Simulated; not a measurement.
**rocksalt-structured ThAs**

Computed with an electronic-structure code (plane waves, PAW, 500 eV cutoff): r²SCAN, scalar-relativistic, no spin polarisation, Γ-centred 10×10×10 mesh, 0.05 eV Gaussian smearing; PAW files: the program's generated set soft_2.

```
Th As
1.0
     0.00000    3.00524    3.00524
     3.00524    0.00000    3.00524
     3.00524    3.00524    0.00000
Th As
1 1
Direct
  0.50000 0.50000 0.50000
  0.00000 0.00000 0.00000
```

The start was a prototype's sites filled with these elements; the Crystallography Open Database holds the compound in this structure.

Question: Which orbitals carry the states at the Fermi level, and how many states are there?

Answer: Within 0.1 eV of it: Th 6d 57 %, Th 5f 34 % (shares among the projected shells). The density of states at the Fermi level is about 1.3 states/eV per cell, averaged over 0.3 eV.

Density of states (tetrahedra, averaged over 0.4 eV; states/eV per cell of 2 atoms; energy in eV from the Fermi level; projections on Löwdin-orthogonalised atomic orbitals, summed over sites):

| E | total | As 4p | Th 6d | Th 5f | Th 7s | Th 6p |
| --- | --- | --- | --- | --- | --- | --- |
| -5.65 | 0.00 | 0.00 | 0.00 | 0.00 | 0.00 | 0.00 |
| -5.25 | 0.30 | 0.15 | 0.09 | 0.00 | 0.05 | 0.00 |
| -4.85 | 0.95 | 0.48 | 0.25 | 0.02 | 0.15 | 0.01 |
| -4.45 | 1.37 | 0.73 | 0.34 | 0.04 | 0.19 | 0.02 |
| -4.05 | 1.18 | 0.66 | 0.27 | 0.05 | 0.15 | 0.03 |
| -3.65 | 1.79 | 1.01 | 0.63 | 0.05 | 0.06 | 0.03 |
| -3.25 | 2.86 | 1.67 | 0.96 | 0.10 | 0.03 | 0.07 |
| -2.85 | 4.01 | 2.42 | 1.18 | 0.17 | 0.01 | 0.20 |
| -2.45 | 2.03 | 1.21 | 0.52 | 0.20 | 0.00 | 0.08 |
| -2.05 | 0.50 | 0.32 | 0.07 | 0.09 | 0.00 | 0.01 |
| -1.65 | 0.09 | 0.02 | 0.06 | 0.01 | 0.00 | 0.00 |
| -1.25 | 0.31 | 0.06 | 0.21 | 0.04 | 0.00 | 0.00 |
| -0.85 | 0.54 | 0.07 | 0.35 | 0.10 | 0.00 | 0.00 |
| -0.45 | 0.80 | 0.08 | 0.50 | 0.19 | 0.01 | 0.00 |
| -0.05 | 1.24 | 0.09 | 0.69 | 0.40 | 0.02 | 0.00 |
| 0.35 | 1.44 | 0.08 | 0.70 | 0.58 | 0.02 | 0.00 |
| 0.75 | 1.61 | 0.04 | 0.69 | 0.77 | 0.01 | 0.00 |
| 1.15 | 2.59 | 0.04 | 0.77 | 1.66 | 0.02 | 0.00 |

With 27 valence electrons in the calculation's cell and no magnetic order, the bands, two electrons each, can't all be full or empty: band theory demands a metal. (Only strong correlation, outside this picture, could make a Mott insulator of it.) A formal count (Th⁴⁺, As³⁻) leaves 1 electron a formula unit beyond the anions' closed shells. It goes into the bands above the anion p states, which fits the metal found.

Scalar-relativistic only: spin–orbit splittings of the heavy atoms' levels are missing. Spin polarisation wasn't tried.

A run of the r2SCAN single point behind this (2 atoms in its input) took 22 s on 2 threads (processor not recorded). The program was a development build.
